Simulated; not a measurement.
The calculation used an electronic-structure code, DFT PBE, scalar-relativistic, plane waves, PAW. All cells share a 420 eV cutoff and Γ-centred k meshes spaced about 0.3 Å⁻¹ or finer (0.25 for metals, 2π included). No spin polarisation.

Structures of Lu₃AlN₄, relaxed with PBE:

A.

```cif
data_structure
_symmetry_space_group_name_H-M 'P4/mmm'
_symmetry_Int_Tables_number 123
_cell_length_a 3.3101
_cell_length_b 3.3101
_cell_length_c 9.1673
_cell_angle_alpha 90.000
_cell_angle_beta 90.000
_cell_angle_gamma 90.000
_cell_volume 100.45
loop_
_atom_site_label
_atom_site_type_symbol
_atom_site_symmetry_multiplicity
_atom_site_Wyckoff_symbol
_atom_site_fract_x
_atom_site_fract_y
_atom_site_fract_z
_atom_site_occupancy
Lu1 Lu 2 h 0.50000 0.50000 0.23684 1
Lu2 Lu 1 b 0.00000 0.00000 0.50000 1
Al1 Al 1 a 0.00000 0.00000 0.00000 1
N1 N 2 g 0.00000 0.00000 0.76965 1
N2 N 1 c 0.50000 0.50000 0.00000 1
N3 N 1 d 0.50000 0.50000 0.50000 1
```

B.

```cif
data_structure
_symmetry_space_group_name_H-M 'R-3m:H'
_symmetry_Int_Tables_number 166
_cell_length_a 3.2737
_cell_length_b 3.2737
_cell_length_c 31.7418
_cell_angle_alpha 90.000
_cell_angle_beta 90.000
_cell_angle_gamma 120.000
_cell_volume 294.61
loop_
_atom_site_label
_atom_site_type_symbol
_atom_site_symmetry_multiplicity
_atom_site_Wyckoff_symbol
_atom_site_fract_x
_atom_site_fract_y
_atom_site_fract_z
_atom_site_occupancy
Lu1 Lu 3 b 0.66667 0.33333 0.83333 1
Lu2 Lu 6 c 0.00000 0.00000 0.74549 1
Al1 Al 3 a 0.00000 0.00000 0.00000 1
N1 N 6 c 0.00000 0.00000 0.87719 1
N2 N 6 c 0.66667 0.33333 0.70202 1
```

With PBE the energies per atom relative to A are: B −53 meV.

Problem. What do the differences become with r2SCAN (500 eV) at these PBE geometries?

Solution. The order stays B < A.

```csv
cell,group,"coarse PBE screen (meV/atom, to 10)","PBE, fine mesh (meV/atom)",r2SCAN at the PBE cell (meV/atom),r2SCAN pressure (GPa),gap PBE (eV),gap r2SCAN (eV)
A,P4/mmm,0,0,0,-3.5,0.09,0.45
B,R-3m,-90,-53,-57,-3.5,0.20,0.57
```

Energies count from A, gaps are read on the mesh, and pressure is positive in compression.

Kohn–Sham gaps at this level usually fall short of measured ones. Small gaps are read on the mesh alone, and bands can cross between its points. Cells relaxed within their symmetry can be saddle points.

Wall-clock times with 8 atoms in the input, where recorded: r2SCAN single point (2 runs), 46 s to 2.1 min each; PBE cell relaxation (2 runs), 2 to 7 min each. They ran on one thread of AMD EPYC 7R43 (Zen 3). Launch command: `dft run input.yaml --threads 1 --pin off --max-ram 2560MiB --backend cpu --events-out ev --progress --plain --runs-dir out`. This isn't a like-for-like benchmark. The hosts were shared with other jobs. The program was a development build.
